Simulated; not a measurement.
**TiSe2: further runs on the relaxed cell**

An exercise on one series of results from a longer session: the logs are not shown, and one member is left open.

Method: DFT PBE+D3(BJ), scalar-relativistic, plane waves, PAW.

## The structure to begin with

The structure is trigonal, space group P-3m1 (No. 164). Conventional cell: a = 3.481 Å, b = 3.481 Å, c = 5.870 Å, α = 90.00°, β = 90.00°, γ = 120.00°. Se (site symmetry 3m) is surrounded by 3 Ti at 2.54 Å. Around Ti (site symmetry -3m) lie 6 Se at 2.54 Å.

Coordinates:

```cif
data_structure
_symmetry_space_group_name_H-M 'P 1'
_symmetry_Int_Tables_number 1
_cell_length_a 6.9619
_cell_length_b 6.9619
_cell_length_c 11.7405
_cell_angle_alpha 90.000
_cell_angle_beta 90.000
_cell_angle_gamma 120.000
_cell_volume 492.80
loop_
_atom_site_label
_atom_site_type_symbol
_atom_site_fract_x
_atom_site_fract_y
_atom_site_fract_z
_atom_site_occupancy
Se1 Se 0.16657 0.33333 0.11764 1
Se2 Se 0.83343 0.66667 0.88236 1
Se3 Se 0.66667 0.83324 0.11764 1
Se4 Se 0.33333 0.16676 0.88236 1
Se5 Se 0.16676 0.83343 0.11764 1
Se6 Se 0.83324 0.16657 0.88236 1
Se7 Se 0.33333 0.16657 0.38236 1
Se8 Se 0.66667 0.83343 0.61764 1
Se9 Se 0.83324 0.66667 0.38236 1
Se10 Se 0.16676 0.33333 0.61764 1
Se11 Se 0.83343 0.16676 0.38236 1
Se12 Se 0.16657 0.83324 0.61764 1
Se13 Se 0.66667 0.33333 0.11764 1
Se14 Se 0.33333 0.66667 0.88236 1
Se15 Se 0.33333 0.66667 0.38236 1
Se16 Se 0.66667 0.33333 0.61764 1
Ti1 Ti 0.00000 0.49973 0.25000 1
Ti2 Ti 0.00000 0.50027 0.75000 1
Ti3 Ti 0.50027 0.50027 0.25000 1
Ti4 Ti 0.49973 0.49973 0.75000 1
Ti5 Ti 0.49973 0.00000 0.25000 1
Ti6 Ti 0.50027 0.00000 0.75000 1
Ti7 Ti 0.00000 0.00000 0.25000 1
Ti8 Ti 0.00000 0.00000 0.75000 1
```

This cell was relaxed beforehand with the same method: volume 20.53 Å³/atom, gap on the mesh none (metal).

Set-up of the first run:

input.yaml

```yaml
crystal:
  lattice:
    - [6.9619003582, 0.0, 0.0]
    - [-3.4809501791, 6.0291825688, 0.0]
    - [0.0, 0.0, 11.7404761395]
  atoms:
    - { symbol: Se, position: [0.1665680453, 0.3333328291, 0.1176382083] }
    - { symbol: Se, position: [0.8334319547, 0.6666671709, 0.8823617917] }
    - { symbol: Se, position: [0.6666671709, 0.8332352162, 0.1176382083] }
    - { symbol: Se, position: [0.3333328291, 0.1667647838, 0.8823617917] }
    - { symbol: Se, position: [0.1667647838, 0.8334319547, 0.1176382083] }
    - { symbol: Se, position: [0.8332352162, 0.1665680453, 0.8823617917] }
    - { symbol: Se, position: [0.3333328291, 0.1665680453, 0.3823617917] }
    - { symbol: Se, position: [0.6666671709, 0.8334319547, 0.6176382083] }
    - { symbol: Se, position: [0.8332352162, 0.6666671709, 0.3823617917] }
    - { symbol: Se, position: [0.1667647838, 0.3333328291, 0.6176382083] }
    - { symbol: Se, position: [0.8334319547, 0.1667647838, 0.3823617917] }
    - { symbol: Se, position: [0.1665680453, 0.8332352162, 0.6176382083] }
    - { symbol: Se, position: [0.6666666667, 0.3333333333, 0.1176376538] }
    - { symbol: Se, position: [0.3333333333, 0.6666666667, 0.8823623462] }
    - { symbol: Se, position: [0.3333333333, 0.6666666667, 0.3823623462] }
    - { symbol: Se, position: [0.6666666667, 0.3333333333, 0.6176376538] }
    - { symbol: Ti, position: [0.0, 0.4997307072, 0.25] }
    - { symbol: Ti, position: [0.0, 0.5002692928, 0.75] }
    - { symbol: Ti, position: [0.5002692928, 0.5002692928, 0.25] }
    - { symbol: Ti, position: [0.4997307072, 0.4997307072, 0.75] }
    - { symbol: Ti, position: [0.4997307072, 0.0, 0.25] }
    - { symbol: Ti, position: [0.5002692928, 0.0, 0.75] }
    - { symbol: Ti, position: [0.0, 0.0, 0.25] }
    - { symbol: Ti, position: [0.0, 0.0, 0.75] }
basis:
  ecutwfc: 420
kpoints:
  mp_grid: { grid: [6, 6, 4] }
hamiltonian:
  xc: pbesol
scf:
  occupations: { method: gaussian, width: 0.1 }
output:
  forces: true
  stress: true
  eigenvalues: true
relax:
  adjacent_minimum: "off"
  f_tol: 0.005
  max_steps: 50
  cell: { stress_tol: 0.05 }
```

On the command line:

```
> dft run input.yaml --threads 8 --pin off --max-ram 22528MiB --backend cpu --events-out ev --progress --plain --runs-dir out
```

Among the steps run: The cell under PBEsol; The cell under PBE; The cell under LDA.

One table of the session follows, with a row left open; its other results are not shown here.

It belongs to the step «One structure, several functionals». 

```
functional  a (Å)  b (Å)   c (Å)  volume (Å³/atom)
PBE+D3(BJ)  6.962  6.962  11.740             20.53
    PBEsol  6.945  6.945  11.906             20.72
       PBE      ?      ?       ?                 ?
       LDA  6.876  6.876  11.614             19.81
```

Q: Estimate the row for PBE from the others.

The run gave: a (Å): 7.082; b (Å): 7.082; c (Å): 13.484; volume (Å³/atom): 24.40. In the column «a (Å)» it is the highest.

Layers here are held mostly by dispersion, which this level lacks, so their spacing and the stiffness across them are unreliable there.

Wall times with 24 atoms in the input, where recorded: LDA cell relaxation, 2.1 min; PBE+D3(BJ) cell relaxation, 3.1 min; PBEsol cell relaxation, 3.6 min; PBE cell relaxation, 8.1 min. They ran on 8 threads of AMD EPYC 7R13 (Zen 3). Each time covers all that its run computed. The hosts were shared, so the times are rough. The program was a development build.
